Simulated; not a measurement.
**Polymorphs of BeB**

Level of theory: DFT PBE, scalar-relativistic, plane waves, PAW. All cells share a 420 eV cutoff and Γ-centred k meshes spaced at most about 0.3 Å⁻¹ (about 0.25 or finer for metals, 2π included). No spin polarisation.

The zero of energy is the elements' standard structures at the same level; no fitted shifts are applied.

All energies are static (0 K, no zero-point motion). Larger cells and other orderings weren't all tried, so the list isn't exhaustive. Weakly bound directions are ill-defined at this level, which has no dispersion term (P6/mmm), and this can change margins and order among such cells.

Invented guesses were relaxed alike, and ends that match in structure were merged. ΔE counts from the first row. Coordination counts B atoms around Be (those within 1.25 times the shortest such distance or 1.15 times the sum of covalent radii, 1.27 where that leaves under three; a plus sign parts nearer from farther groups; the shortest distance is added where it exceeds 1.18 times the sum of covalent radii). The ends were matched against large subsets of the Crystallography Open Database and the Materials Project, so a missing match doesn't prove that a structure is unreported.

| # | reached from | type and space group | atoms | Å³/atom | coordination | ΔE (meV/atom) | gap on mesh (eV) | in databases |
| --- | --- | --- | --- | --- | --- | --- | --- | --- |
| 1 | ScGa type (Cmcm) | CrB, Cmcm (No. 63) | 4 | 7.4 | Be 7 | 0 | 0.00 | no match |
| 2 | a relaxed cell, shaken at random and relaxed again | P-6m2 (No. 187) | 2 | 7.7 | Be 6 | 100 | 0.00 | no match |
| 3 | close-packed layers stacked ABABAC | P-6m2 (No. 187) | 6 | 7.1 | Be 6 | 571 | 0.00 | no match |
| 4 | MnNi type (Pm-3m) | caesium chloride, Pm-3m (No. 221) | 2 | 6.9 | Be 8 | 633 | 0.00 | no match |
| 5 | ZnS type (F-43m) distorted into a subgroup | R3m (No. 160) | 2 | 7.7 | Be 4 | 758 | 0.00 | no match |
| 6 | NaTl (B32) type (Fd-3m) | NaTl (B32), Fd-3m (No. 227) | 4 | 6.9 | Be 4+6 | 891 | 0.00 | no match |
| 7 | random cell | P6/mmm (No. 191) | 2 | 8.4 | Be 2 from 2.5 Å | 994 | 0.00 | no match |

The lowest: Space group Cmcm (No. 63), orthorhombic, a = 2.995 Å, b = 6.724 Å, c = 2.922 Å. Be is surrounded by 3 B at 1.99–2.03 Å, 4 B at 2.16 Å, 2 Be at 2.40 Å and 4 Be at 2.55 Å; B has 2 B at 1.69 Å, 3 Be at 1.99–2.03 Å and 4 Be at 2.16 Å. Its energy over the elements is +0.07 eV/atom. It can't be a ground state, since the elements alone are lower. An observed structure of this formula, if there is one, may be missing.

```
CELL_PARAMETERS angstrom
1.49749 -3.36193 0.00000
1.49749 3.36193 0.00000
0.00000 0.00000 2.92197
ATOMIC_POSITIONS crystal
Be 0.85845 0.14155 0.75000
Be 0.14155 0.85845 0.25000
B 0.56285 0.43715 0.75000
B 0.43715 0.56285 0.25000
```

The second: Space group P-6m2 (No. 187), hexagonal, a = 3.118 Å, c = 1.828 Å. Be has 2 Be at 1.83 Å and 6 B at 2.02 Å; B is surrounded by 2 B at 1.83 Å and 6 Be at 2.02 Å. Counting B atoms around Be, the first has Be 7 and the second has Be 6. The first and the second both hold B–B chains. Shaken at random and relaxed again, row 3 falls into row 2, 0.47 eV/atom lower, so it is a saddle point or a shallow minimum. Cells without such a test can be saddle points.

```
CELL_PARAMETERS angstrom
3.11844 0.00000 0.00000
-1.55922 2.70065 0.00000
0.00000 0.00000 1.82779
ATOMIC_POSITIONS crystal
Be 0.00000 0.00000 0.50000
B 0.33333 0.66667 0.00000
```

Some candidate types were left out of the draw beforehand, so a known form may be missing.
